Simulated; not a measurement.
All numbers below come from an electronic-structure code, DFT PBE, scalar-relativistic, plane waves, PAW. Cutoff 420 eV, Γ-centred meshes of about 0.25 Å⁻¹ or finer for metals and 0.3 Å⁻¹ for insulators (2π included), Gaussian smearing. No spin polarisation.

These are static total energies at zero pressure.

Compare these two cells of Ti₂Te₂Mo, each relaxed at this level.

A.

```
CELL_PARAMETERS angstrom
-1.73042 1.73042 9.35584
1.73042 -1.73042 9.35584
1.73042 1.73042 -9.35584
ATOMIC_POSITIONS crystal
Ti 0.42334 0.42334 0.00000
Ti 0.57666 0.57666 0.00000
Te 0.84614 0.84614 0.00000
Te 0.15386 0.15386 0.00000
Mo 0.00000 0.00000 0.00000
```

B.

```
CELL_PARAMETERS angstrom
3.26021 0.00000 0.00000
-1.63010 2.82342 0.00000
0.00000 0.00000 12.46714
ATOMIC_POSITIONS crystal
Ti 0.33333 0.66667 0.15339
Ti 0.66667 0.33333 0.84661
Te 0.66667 0.33333 0.32475
Te 0.33333 0.66667 0.67525
Mo 0.00000 0.00000 0.00000
```

Question: Which would you expect to be lower, and how large is the difference?

Answer: A is lower, by 0.34 eV/atom. A has space group I4/mmm (No. 139), 22.4 Å³/atom and no gap on its mesh; B has space group P-3m1 (No. 164), 23.0 Å³/atom and no gap. Counting Te atoms around Mo and Ti (those within 1.25 times the shortest such distance or 1.15 times the sum of covalent radii, 1.27 where that leaves under three; a plus sign parts nearer from farther groups; the shortest distance is added where it exceeds 1.18 times the sum of covalent radii), A has Ti 4, Mo 2 and B has Ti 3, Mo 6+6 from 4.5 Å. In A, Ti is surrounded by 4 Mo at 2.84 Å, 4 Te at 2.84 Å, 1 Ti at 2.87 Å and 4 Ti at 3.46 Å; Te has 4 Ti at 2.84 Å, 1 Mo at 2.88 Å and 4 Te at 3.46 Å; Mo is surrounded by 8 Ti at 2.84 Å, 2 Te at 2.88 Å and 4 Mo at 3.46 Å. In B, around Ti lie 3 Mo at 2.68 Å, 3 Te at 2.85 Å and 6 Ti at 3.26 Å; Te has 3 Ti at 2.85 Å and 6 Te at 3.26 Å; Mo has 6 Ti at 2.68 Å and 6 Mo at 3.26 Å. Both come from trial cells of a structure search.

Spin–orbit coupling, which can matter for Te, is left out. A magnetic state wasn't ruled out in cells without spin, among them P-3m1. Trial moments fell under 0.15 μB along the way in I4/mmm and P-3m1; another start might hold them. With atoms moved at random, A came back. B had no clear such test and can be a saddle point.

Wall-clock times, where recorded: PBE single point (2 runs, 5 atoms), 8.2 to 34 s each on one thread; PBE cell relaxation (2 runs, 5 atoms), 73 s to 2 min each on one thread; PBE phonon run, 8.1 min on 3 threads. They ran on Intel Xeon 6975P-C (Granite Rapids). Launch command of the longest: `dft run input.yaml --threads 3 --pin off --max-ram 7680MiB --backend cpu --events-out ev --progress --plain --runs-dir out`. The times give a sense of scale, and aren't a controlled comparison. The hosts were shared with other jobs. The program was a development build.
